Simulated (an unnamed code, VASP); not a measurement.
## One calculation of In2SbAs, two programs

The input INCAR:

```
PREC = Accurate
ENCUT = 520
EDIFF = 1E-6
ISMEAR = 0
SIGMA = 0.1
LREAL = False
LASPH = True
NELM = 100
ALGO = Normal
ISIF = 2
LWAVE = False
LCHARG = True
GGA = PE
LELF = True
LVHAR = True
NBANDS = 26
```

The input KPOINTS:

```
regular mesh
0
Gamma
  4 4 4
```

POSCAR

```
In2SbAs
1.0
    4.5326092000      0.0000000000      0.0000000000
    0.0000000000      4.5326092000      0.0000000000
    0.0000000000      0.0000000000      6.4173243000
In Sb As
2 1 1
Direct
    0.5000000000      0.0000000000      0.7664570000
    0.0000000000      0.5000000000      0.2335430000
    0.0000000000      0.0000000000      0.5000000000
    0.5000000000      0.5000000000      0.0000000000
```

Input for the unnamed code:

```yaml
crystal:
  lattice:
    - [4.5326092, 0.0, 0.0]
    - [0.0, 4.5326092, 0.0]
    - [0.0, 0.0, 6.4173243]
  atoms:
    - { symbol: In, position: [0.5, 0.0, 0.766457] }
    - { symbol: In, position: [0.0, 0.5, 0.233543] }
    - { symbol: Sb, position: [0.0, 0.0, 0.5] }
    - { symbol: As, position: [0.5, 0.5, 0.0] }
basis:
  ecutwfc: 420
kpoints:
  mp_grid: { grid: [4, 4, 4] }
hamiltonian:
  xc: pbe
scf:
  occupations: { method: gaussian, width: 0.1 }
  lower_state_search: "off"
output:
  forces: true
  stress: true
  eigenvalues: true
```

Alike in both runs: task single point; functional PBE; k mesh 4 × 4 × 4; occupations gaussian, width 0.1 eV; no spin polarisation.

|  | VASP | unnamed code |
| --- | --- | --- |
| version | VASP 6.6.1 | unnamed code |
| potentials or method | VASP PAW PBE potentials, release 64 (In_d, Sb, As) | scalar-relativistic, plane waves, PAW |
| plane-wave cutoff (eV) | 520 | 420 |
| valence electrons in the cell | 36 | 56 |

```tsv
	VASP	unnamed code	unnamed code less VASP
gap on the k mesh at the Fermi level (eV)	none	none	-
pressure (GPa)	0.2	0.2	-0.01
largest component of the traceless stress (GPa)	0.35	0.35	0.000
rms of the force components (eV/Å)	0.003	0.006	+0.0028
```

Atom by atom the forces differ by 0.003 eV/Å (rms over components). A gap of «none» marks a metal or a gap that the smearing closes. The two sets of potentials don't hold the same shells in valence.

Spin-orbit coupling is left out, which matters for the levels of Sb.

How long it took:

|  | unnamed code | VASP |
| --- | --- | --- |
| wall time | 5.3 s | not given |
| run on | 1 thread | 1 core |
| processor | Arm Neoverse V2 | AMD EPYC 9R45 (Zen 5) |
| launch command | `dft run input.yaml --threads 1 --pin off --max-ram 3072MiB --backend cpu --events-out ev --progress --plain --runs-dir out` | `mpirun -np 1 vasp_std > vasp.out` |

Each run was timed once on a host shared with other jobs, which can slow it. A time includes anything else that the run computed. The unnamed code was a development build.
